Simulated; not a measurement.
Computed with an electronic-structure code, DFT PBE, scalar-relativistic, plane waves, PAW. All cells share a 420 eV cutoff and Γ-centred k meshes spaced at most about 0.3 Å⁻¹ (about 0.25 or finer for metals, 2π included). No spin polarisation.

All energies are static (0 K, no zero-point motion).

Problem. Order these relaxed structures of Sr2AlO3 by energy, lowest first, with the energy over the lowest of them.
A.

```
CELL_PARAMETERS angstrom
5.31006 0.00000 0.00000
-2.65503 4.59865 0.00000
0.00000 0.00000 4.48804
ATOMIC_POSITIONS crystal
Sr 0.33333 0.66667 0.03088
Sr 0.66667 0.33333 0.03088
Al 0.00000 0.00000 0.56091
O 0.33333 0.66667 0.53087
O 0.66667 0.33333 0.53087
O 0.00000 0.00000 0.96310
```

B.

```
CELL_PARAMETERS angstrom
3.32443 0.00000 0.00000
-1.66221 2.87904 0.00000
0.00000 0.00000 8.80365
ATOMIC_POSITIONS crystal
Sr 0.66667 0.33333 0.67478
Sr 0.33333 0.66667 0.32522
Al 0.00000 0.00000 0.00000
O 0.66667 0.33333 0.10893
O 0.33333 0.66667 0.89107
O 0.00000 0.00000 0.50000
```

Solution. B (0 meV/atom), A (954 meV/atom). Forms: B P-3m1; A P6mm. Counting O atoms around Al and Sr (those within 1.25 times the shortest such distance or 1.15 times the sum of covalent radii, 1.27 where that leaves under three; a plus sign parts nearer from farther groups): B has Sr 3+3, Al 6; A has Sr 2+3, Al 1. Both come from invented guesses.

In P-3m1, P6mm an odd number of electrons in the primitive cell allows no gap without spin; a larger cell or a magnetic state could open one. A magnetic state wasn't ruled out in cells without spin, among them P-3m1, P6mm. Cells relaxed within their symmetry can be saddle points. Some types were kept out of the candidates beforehand, so the set may lack a known form.
